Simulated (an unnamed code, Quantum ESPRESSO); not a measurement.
# RbBr (Pm-3m): phonons by linear response, part 2 of 4

Wanted: phonon bands, density of states and zone-centre response of RbBr (Pm-3m).

Quantum ESPRESSO 7.5; DFT LDA, scalar-relativistic, plane waves, JTH PAW pseudopotentials.

So far. Step 2 (A probe with smearing): A gap of 3.7 eV opens on this mesh, so the crystal is taken as an insulator; the start stands at -1.8 GPa. Step 4 (Ground state): The cell stands at 0.0030 GPa, close enough for phonons. The relaxed cell has a = 3.978 Å (conventional setting).

## Step 5: Phonons on a q mesh

Linear response treats each wavevector in the unit cell, with no supercell; the 2×2×2 mesh fixes the range of the force constants to be had.

Contents of ph.in:

```
phonons
&inputph
   prefix = 'x'
   outdir = './tmp'
   fildyn = 'x.dyn'
   tr2_ph = 1.0d-18
   epsil = .true.
   ldisp = .true.
   nq1 = 2
   nq2 = 2
   nq3 = 2
/
```

Started as:

```sh
$ OMP_NUM_THREADS=1 mpirun -n 2 ph.x -nk 2 -in ph.in > ph.out
```

Numbers of over 12 decimals in the logs are rounded to 6 here.

What it wrote:

```text
[banners, grids, parts of the stress and lines that vanish by symmetry left out]
[banner, memory and clock lines left out]
Program PHONON v.7.5

     ./tmp/x.save/

     file Rb.upf: wavefunction(s)  4S 5S 4P 0P 0D renormalized
     file Br.upf: wavefunction(s)  4S 0S 4P 0P renormalized

     IMPORTANT: XC functional enforced from input :
     Exchange-correlation= PW
                           (   1   4   0   0   0   0   0)
     Any further DFT definition will be discarded
     Please, verify this is what you really want

     G-vector sticks info

     Check: negative core charge=   -0.000015

     negative rho (up, down):  1.534E-04 0.000E+00
     Reading collected, re-writing distributed wavefunctions in ./tmp/

     Dynamical matrices for ( 2, 2, 2)  uniform grid of q-points
     (   4 q-points):
       N         xq(1)         xq(2)         xq(3)
       1   0.000000000   0.000000000   0.000000000
       2   0.000000000   0.000000000  -0.500000000
[...]
Number and degeneracy of irreps per q-point
       N         xq(1)         xq(2)         xq(3)   N irreps
       1   0.000000000   0.000000000   0.000000000       2
        3   3
       2   0.000000000   0.000000000  -0.500000000       4
[...]
3   0.000000000  -0.500000000  -0.500000000       4
[...]
4  -0.500000000  -0.500000000  -0.500000000       2
        3   3

     Calculation of q =    0.0000000   0.0000000   0.0000000

     phonons

     bravais-lattice index     =            1
     lattice parameter (alat)  =       7.5178  a.u.
     unit-cell volume          =     424.8906 (a.u.)^3
     number of atoms/cell      =            2
     number of atomic types    =            2
     kinetic-energy cut-off    =      40.0000  Ry
     charge density cut-off    =     200.0000  Ry
     convergence threshold     =      1.0E-18
     beta                      =       0.7000
     number of iterations used =            4
     Exchange-correlation= PW
                           (   1   4   0   0   0   0   0)

     celldm(1)=    7.51783  celldm(2)=    0.00000  celldm(3)=    0.00000
     celldm(4)=    0.00000  celldm(5)=    0.00000  celldm(6)=    0.00000

     crystal axes: (cart. coord. in units of alat)
               a(1) = (  1.0000  0.0000  0.0000 )
               a(2) = (  0.0000  1.0000  0.0000 )
               a(3) = (  0.0000  0.0000  1.0000 )

     reciprocal axes: (cart. coord. in units 2 pi/alat)
               b(1) = (  1.0000  0.0000  0.0000 )
               b(2) = (  0.0000  1.0000  0.0000 )
               b(3) = (  0.0000  0.0000  1.0000 )

     Atoms inside the unit cell:

     Cartesian axes

     site n.  atom      mass           positions (alat units)
        1  Rb     85.4678   tau(    1) = (    0.00000    0.00000    0.00000  )
        2  Br     79.9040   tau(    2) = (    0.50000    0.50000    0.50000  )

     Computing dynamical matrix for
                    q = (   0.0000000   0.0000000   0.0000000 )

     49 Sym.Ops. (with q -> -q+G )

     G cutoff =  286.3222  (  20341 G-vectors)     FFT grid: ( 36, 36, 36)
     G cutoff =  229.0578  (  14531 G-vectors)  smooth grid: ( 32, 32, 32)
     number of k points=    20

     PseudoPot. # 1 for Rb read from file:
     ./pseudo/Rb.upf
     Pseudo is Projector augmented-wave + core cor, Zval =  9.0
     Shape of augmentation charge: BESSEL

     PseudoPot. # 2 for Br read from file:
     ./pseudo/Br.upf
     Pseudo is Projector augmented-wave + core cor, Zval =  7.0
     Shape of augmentation charge: BESSEL

     Mode symmetry, O_h (m-3m)  point group:

     Electric field:
     Dielectric constant
     Born effective charges in two ways

     Atomic displacements:
     There are    2 irreducible representations

     Representation     1      3 modes -  To be done

     Representation     2      3 modes -  To be done

     Alpha used in Ewald sum =   2.0000

     negative rho (up, down):  1.534E-04 0.000E+00

     Electric Fields Calculation

      thresh= 1.000E-02 alpha_mix =  0.700 |ddv_scf|^2 =  2.289E-07

      [... iterations left out ...]
      thresh= 6.625E-10 alpha_mix =  0.700 |ddv_scf|^2 =  4.021E-20

     End of electric fields calculation

          Dielectric constant in cartesian axis

          (       3.148019234       0.000000000       0.000000000 )
          (       0.000000000       3.148019234       0.000000000 )
          (       0.000000000       0.000000000       3.148019234 )

          Effective charges (d Force / dE) in cartesian axis without acoustic sum rule applied (asr)

           atom    1  Rb    Mean Z*:        1.22248
      Ex  (        1.22248        0.00000        0.00000 )
      Ey  (        0.00000        1.22248        0.00000 )
      Ez  (        0.00000        0.00000        1.22248 )
           atom    2  Br    Mean Z*:       -1.22458
      Ex  (       -1.22458        0.00000        0.00000 )
      Ey  (        0.00000       -1.22458        0.00000 )
      Ez  (        0.00000        0.00000       -1.22458 )

          Effective charges Sum: Mean:       -0.00210
             -0.00210        0.00000        0.00000
              0.00000       -0.00210        0.00000
              0.00000        0.00000       -0.00210

          Effective charges (d Force / dE) in cartesian axis with asr applied:
           atom    1  Rb    Mean Z*:        1.22353
      E*x (        1.22353        0.00000        0.00000 )
      E*y (        0.00000        1.22353        0.00000 )
      E*z (        0.00000        0.00000        1.22353 )
           atom    2  Br    Mean Z*:       -1.22353
      E*x (       -1.22353        0.00000        0.00000 )
      E*y (        0.00000       -1.22353        0.00000 )
      E*z (        0.00000        0.00000       -1.22353 )

     Representation #   1 modes #   1   2   3

     Self-consistent Calculation

[...]
[... iterations left out ...]
[...]
End of self-consistent calculation

     Convergence has been achieved

     Representation #   2 modes #   4   5   6

     Self-consistent Calculation

[...]
End of self-consistent calculation

     Convergence has been achieved

     Number of q in the star =    1
     List of q in the star:
[...]
Dielectric constant in cartesian axis

          (       3.148019234       0.000000000       0.000000000 )
          (       0.000000000       3.148019234       0.000000000 )
          (       0.000000000       0.000000000       3.148019234 )

          Effective charges (d Force / dE) in cartesian axis without acoustic sum rule applied (asr)

           atom    1  Rb    Mean Z*:        1.22248
      Ex  (        1.22248        0.00000        0.00000 )
      Ey  (        0.00000        1.22248        0.00000 )
      Ez  (        0.00000        0.00000        1.22248 )
           atom    2  Br    Mean Z*:       -1.22458
      Ex  (       -1.22458        0.00000        0.00000 )
      Ey  (        0.00000       -1.22458        0.00000 )
      Ez  (        0.00000        0.00000       -1.22458 )

          Effective charges Sum: Mean:       -0.00210
             -0.00210        0.00000        0.00000
              0.00000       -0.00210        0.00000
              0.00000        0.00000       -0.00210

          Effective charges (d Force / dE) in cartesian axis with asr applied:
           atom    1  Rb    Mean Z*:        1.22353
      E*x (        1.22353        0.00000        0.00000 )
      E*y (        0.00000        1.22353        0.00000 )
      E*z (        0.00000        0.00000        1.22353 )
           atom    2  Br    Mean Z*:       -1.22353
      E*x (       -1.22353        0.00000        0.00000 )
      E*y (        0.00000       -1.22353        0.00000 )
      E*z (        0.00000        0.00000       -1.22353 )

          Effective charges (d P / du) in cartesian axis

           atom      1Rb
      Px  (        1.22248        0.00000        0.00000 )
      Py  (        0.00000        1.22248        0.00000 )
      Pz  (        0.00000        0.00000        1.22248 )
           atom      2Br
      Px  (       -1.22458        0.00000        0.00000 )
      Py  (        0.00000       -1.22458        0.00000 )
      Pz  (        0.00000        0.00000       -1.22458 )

     Diagonalizing the dynamical matrix

     q = (    0.000000000   0.000000000   0.000000000 )

 **************************************************************************
     freq (    1) =       0.078757 [THz] =       2.627066 [cm-1]
     freq (    2) =       0.078757 [THz] =       2.627066 [cm-1]
     freq (    3) =       0.078757 [THz] =       2.627066 [cm-1]
     freq (    4) =       2.663623 [THz] =      88.848905 [cm-1]
     freq (    5) =       2.663623 [THz] =      88.848905 [cm-1]
     freq (    6) =       2.663623 [THz] =      88.848905 [cm-1]
 **************************************************************************

     Mode symmetry, O_h (m-3m)  point group:

     freq (   1-   3) =          2.6  [cm-1]   --> T_1u G_15  G_4- I
     freq (   4-   6) =         88.8  [cm-1]   --> T_1u G_15  G_4- I

     Calculation of q =    0.0000000   0.0000000  -0.5000000
     [... set-up and bands at k+q left out ...]

     Mode symmetry, D_4h(4/mmm) point group:

     Atomic displacements:
     There are    4 irreducible representations

[...]
Message from routine init_vloc:
     Interpolation table for Vloc re-allocated

     Alpha used in Ewald sum =   2.0000

     negative rho (up, down):  1.534E-04 0.000E+00

     Representation #   1 mode #   1

[...]
Convergence has been achieved

     Representation #   2 modes #   2   3

[...]
Convergence has been achieved

     Representation #   3 mode #   4

[...]
Convergence has been achieved

     Representation #   4 modes #   5   6

[...]
Convergence has been achieved

     Number of q in the star =    3
     List of q in the star:
[...]
Diagonalizing the dynamical matrix

     q = (    0.000000000   0.000000000  -0.500000000 )

[...]
freq (    1) =       1.734428 [THz] =      57.854290 [cm-1]
     freq (    2) =       1.734428 [THz] =      57.854290 [cm-1]
     freq (    3) =       1.944338 [THz] =      64.856134 [cm-1]
     freq (    4) =       1.944338 [THz] =      64.856134 [cm-1]
     freq (    5) =       3.113029 [THz] =     103.839483 [cm-1]
     freq (    6) =       3.124954 [THz] =     104.237247 [cm-1]
[...]
Mode symmetry, D_4h(4/mmm) point group:

     freq (   1-   2) =         57.9  [cm-1]   --> E_u  X_5' M_5'
     freq (   3-   4) =         64.9  [cm-1]   --> E_g  X_5  M_5
     freq (   5-   5) =        103.8  [cm-1]   --> A_2u X_4' M_4'
     freq (   6-   6) =        104.2  [cm-1]   --> A_1g X_1  M_1

     Calculation of q =    0.0000000  -0.5000000  -0.5000000
     [... set-up and bands at k+q left out ...]

     Mode symmetry, D_4h(4/mmm) point group:

     Atomic displacements:
     There are    4 irreducible representations

[...]
Alpha used in Ewald sum =   2.0000

     negative rho (up, down):  1.534E-04 0.000E+00

     Representation #   1 mode #   1

[...]
Convergence has been achieved

     Representation #   2 mode #   2

[...]
Convergence has been achieved

     Representation #   3 modes #   3   4

[...]
Convergence has been achieved

     Representation #   4 modes #   5   6

[...]
Convergence has been achieved

     Number of q in the star =    3
     List of q in the star:
[...]
3  -0.500000000   0.000000000  -0.500000000

     Diagonalizing the dynamical matrix

     q = (    0.000000000  -0.500000000  -0.500000000 )

[...]
freq (    1) =       1.616554 [THz] =      53.922436 [cm-1]
     freq (    2) =       1.768940 [THz] =      59.005490 [cm-1]
     freq (    3) =       1.940151 [THz] =      64.716461 [cm-1]
     freq (    4) =       1.940151 [THz] =      64.716461 [cm-1]
     freq (    5) =       3.148947 [THz] =     105.037579 [cm-1]
     freq (    6) =       3.148947 [THz] =     105.037579 [cm-1]
[...]
Mode symmetry, D_4h(4/mmm) point group:

     freq (   1-   1) =         53.9  [cm-1]   --> A_2u X_4' M_4'
     freq (   2-   2) =         59.0  [cm-1]   --> B_1u X_2' M_2'
     freq (   3-   4) =         64.7  [cm-1]   --> E_u  X_5' M_5'
     freq (   5-   6) =        105.0  [cm-1]   --> E_u  X_5' M_5'

     Calculation of q =   -0.5000000  -0.5000000  -0.5000000
     [... set-up and bands at k+q left out ...]

     Mode symmetry, O_h (m-3m)  point group:

     Atomic displacements:
     There are    2 irreducible representations

     Representation     1      3 modes -  To be done

     Representation     2      3 modes -  To be done

     Alpha used in Ewald sum =   2.0000

     negative rho (up, down):  1.534E-04 0.000E+00

     Representation #   1 modes #   1   2   3

     Self-consistent Calculation

[...]
[... iterations left out ...]
[...]
End of self-consistent calculation

     Convergence has been achieved

     Representation #   2 modes #   4   5   6

     Self-consistent Calculation

      thresh= 1.000E-02 alpha_mix =  0.700 |ddv_scf|^2 =  1.233E-06

      [... iterations left out ...]
      thresh= 1.178E-10 alpha_mix =  0.700 |ddv_scf|^2 =  4.056E-21

     End of self-consistent calculation

     Convergence has been achieved

     Number of q in the star =    1
     List of q in the star:
          1  -0.500000000  -0.500000000  -0.500000000

     Diagonalizing the dynamical matrix

     q = (   -0.500000000  -0.500000000  -0.500000000 )

 **************************************************************************
     freq (    1) =       2.396245 [THz] =      79.930115 [cm-1]
     freq (    2) =       2.396245 [THz] =      79.930115 [cm-1]
     freq (    3) =       2.396245 [THz] =      79.930115 [cm-1]
     freq (    4) =       2.749067 [THz] =      91.699012 [cm-1]
     freq (    5) =       2.749067 [THz] =      91.699012 [cm-1]
     freq (    6) =       2.749067 [THz] =      91.699012 [cm-1]
 **************************************************************************

     Mode symmetry, O_h (m-3m)  point group:

     freq (   1-   3) =         79.9  [cm-1]   --> T_1u G_15  G_4-
     freq (   4-   6) =         91.7  [cm-1]   --> T_2g G_25' G_5+
```

Numbers from this step:

- miss of the charge sum rule: 0.002100 e
- largest acoustic frequency at the zone centre before the sum rule: 2.63 cm⁻¹
- highest optical zone-centre mode (no LO-TO term): 88.85 cm⁻¹
- lowest optical zone-centre mode: 88.85 cm⁻¹
- mean high-frequency dielectric constant: 3.148
- largest Born charge in size (third of the trace): 1.225 e
- lowest mode on the q mesh (acoustic ones at the zone centre apart): 53.92 cm⁻¹

Frequencies (cm⁻¹) at each irreducible wavevector; negative means imaginary. Frequencies by wavevector:

| q (fractions) | star | mode 1 | mode 2 | mode 3 | mode 4 | mode 5 | mode 6 |
| --- | --- | --- | --- | --- | --- | --- | --- |
| 0 0 0 | 1 | 2.63 | 2.63 | 2.63 | 88.85 | 88.85 | 88.85 |
| 0 0 -0.5 | 3 | 57.85 | 57.85 | 64.86 | 64.86 | 103.8 | 104.2 |
| 0 -0.5 -0.5 | 3 | 53.92 | 59.01 | 64.72 | 64.72 | 105 | 105 |
| -0.5 -0.5 -0.5 | 1 | 79.93 | 79.93 | 79.93 | 91.7 | 91.7 | 91.7 |

Optical modes; normalised displacements of the dynamical-matrix file. The modes at Γ (shares of kinetic energy by element, %):

| mode | frequency (cm⁻¹) | symmetry | Rb % | Br % |
| --- | --- | --- | --- | --- |
| 1 | 88.8 | T1u | 48 | 52 |
| 2 | 88.8 | T1u | 48 | 52 |
| 3 | 88.8 | T1u | 48 | 52 |

Displacements in mode 2 (88.8 cm⁻¹), the largest set to 1:
```
Rb1  0.00  0.00 -0.93
Br2  0.00  0.00  1.00
```

Born charge (rows field, columns displacement), before the sum rule (e), principal values of the symmetric part by kind of site:

| atom | atoms with these values | low | middle | high | mean |
| --- | --- | --- | --- | --- | --- |
| Rb1 | 1 | 1.22 | 1.22 | 1.22 | 1.22 |
| Br2 | 1 | -1.22 | -1.22 | -1.22 | -1.22 |

In full for Br2:

```
-1.22  0.00  0.00
 0.00 -1.22  0.00
 0.00  0.00 -1.22
```

High-frequency dielectric tensor:

```
3.15 0.00 0.00
0.00 3.15 0.00
0.00 0.00 3.15
```

The acoustic modes at Γ come out as far as 2.6 cm⁻¹ from zero, where they should vanish, a small numerical error; the Born charges miss their sum rule by 0.0021 e, which is good.

## Step 6: Force constants in real space

The dynamical matrices of the mesh are Fourier-transformed to force constants in real space, after the long-range dipole part is taken out.

Contents of q2r.in:

```
&input
   fildyn = 'x.dyn'
   zasr = 'crystal'
   flfrc = 'x.fc'
/
```

Started as:

```sh
$ q2r.x < q2r.in > q2r.out
```

What it wrote:

```text
[banners, grids, parts of the stress and lines that vanish by symmetry left out]
[banner, memory and clock lines left out]
Program Q2R v.7.5

  reading grid info from file x.dyn0

  reading force constants from file x.dyn1
 macroscopic fields = T
   3.14802   0.00000   0.00000
   0.00000   3.14802   0.00000
[...]
na=            1
[...]
na=            2
[...]
0.00000  -1.22458   0.00000
   0.00000   0.00000  -1.22458
  Norm of the difference between old and new effective charges:    0.00257626
  alpha Ewald:    1.431611
  nqs=            1
 q=   0.00000000  0.00000000  0.00000000
  reading force constants from file x.dyn2
  alpha Ewald:    1.431611
  nqs=            3
 q=   0.00000000  0.00000000 -0.50000000
[...]
reading force constants from file x.dyn3
  alpha Ewald:    1.431611
  nqs=            3
[...]
q=  -0.50000000  0.00000000 -0.50000000
  reading force constants from file x.dyn4
  alpha Ewald:    1.431611
  nqs=            1
 q=  -0.50000000 -0.50000000 -0.50000000

      q-space grid ok, #points =    8

      fft-check success (sum of imaginary terms < 10^-12)
```

## Step 7: Interpolated phonon bands

From the force constants any wavevector is cheap; points of the mesh come back as solved, but for the sum rule and, in polar crystals, the LO-TO term at Γ; the rest is interpolation.

Contents of matdyn.in:

```
&input
   asr = 'crystal'
   flfrc = 'x.fc'
   flfrq = 'x.freq'
   flvec = 'x.modes'
   q_in_band_form = .true.
   q_in_cryst_coord = .true.
/
8
  0.0000000   0.0000000   0.0000000  12  ! GAMMA
  0.0000000   0.5000000   0.0000000  12  ! X
  0.5000000   0.5000000   0.0000000  12  ! M
  0.0000000   0.0000000   0.0000000  12  ! GAMMA
  0.5000000   0.5000000   0.5000000  12  ! R
  0.0000000   0.5000000   0.0000000   1  ! X
  0.5000000   0.5000000   0.5000000  12  ! R
  0.5000000   0.5000000   0.0000000   1  ! M
```

Started as:

```sh
$ matdyn.x -in matdyn.in > matdyn.out
```

What it wrote:

```text
[banner, memory and clock lines left out]
Program MATDYN v.7.5

 mass for atomic type   1 not given; uses mass from file x.fc
 mass for atomic type   2 not given; uses mass from file x.fc
 Norm of the difference between old and new effective charges:    7.549e-17

 Norm of the difference between old and new force-constants:   3.77991e-05
```

Numbers from this step:

| Quantity | Value |
| --- | --- |
| lowest frequency on the path | 0 cm⁻¹ |

Matdyn.x, sum rule crystal. Phonon branches along the path, in cm⁻¹:

| point | branch 1 | branch 2 | branch 3 | branch 4 | branch 5 | branch 6 |
| --- | --- | --- | --- | --- | --- | --- |
| Γ | 0 | 0 | 0 | 89 | 89 | 130 |
| halfway | 32 | 32 | 61 | 82 | 82 | 125 |
| X | 58 | 58 | 65 | 65 | 104 | 104 |
| halfway | 56 | 62 | 66 | 72 | 99 | 102 |
| M | 54 | 59 | 65 | 65 | 105 | 105 |
| halfway | 41 | 46 | 75 | 77 | 98 | 104 |
| Γ | 0 | 0 | 0 | 89 | 89 | 130 |
| halfway | 53 | 53 | 83 | 90 | 91 | 91 |
| R | 80 | 80 | 80 | 92 | 92 | 92 |
| halfway | 65 | 68 | 69 | 77 | 96 | 100 |
| X | 58 | 58 | 65 | 65 | 104 | 104 |
| jump to R | 80 | 80 | 80 | 92 | 92 | 92 |
| halfway | 68 | 70 | 70 | 77 | 100 | 100 |
| M | 54 | 59 | 65 | 65 | 105 | 105 |

The phonon branches as a text plot (rows in cm⁻¹):

```
    127 |****                   ****
    122 |    *                 *    *
    116 |     *               *      *
    111 |      *             *        *
    106 |       **    *****                             **     **
    100 |      * *****   ****          *          ******    ***
     95 |                  ****           ***** ******    **
     89 |**                    *******************        **
     84 |  ** *            ** **        *         *         *
     79 |    *            *  *           *  ****** **     ** *
     73 |     *    **    *  *          *  ****  **** *      *
     68 |    * * ********  * *            *       *******    ***
     62 |   *   ****** ****           *  *          **** *    ***
     57 |      **********  *  *                        ***     **
     51 |              ******        *  *
     46 |     *             *          *
     41 |  *                 * *
     35 |    *               *      * *
     30 |   *                 * *    *
     24 |  *                   *
     19 | *                     *  **
     14 | *                     **
      8 |*                       * *
      3 |                         *
         Γ      X      M          Γ            R        X|R     M
```

All branches are real along the path.

[end of part 2 of 4]

[Host names and launcher messages were left out of these logs when they were recorded.]

[Logs are printed without paths, hosts, clocks, repeated set-up lines and the standing remarks that a program may print on its own settings, such as how far it seeks lower states.]

[Hosts, paths, dates, database ids (printed as entryN), source tags and the programs' standing remarks are cut or masked in the printed files.]
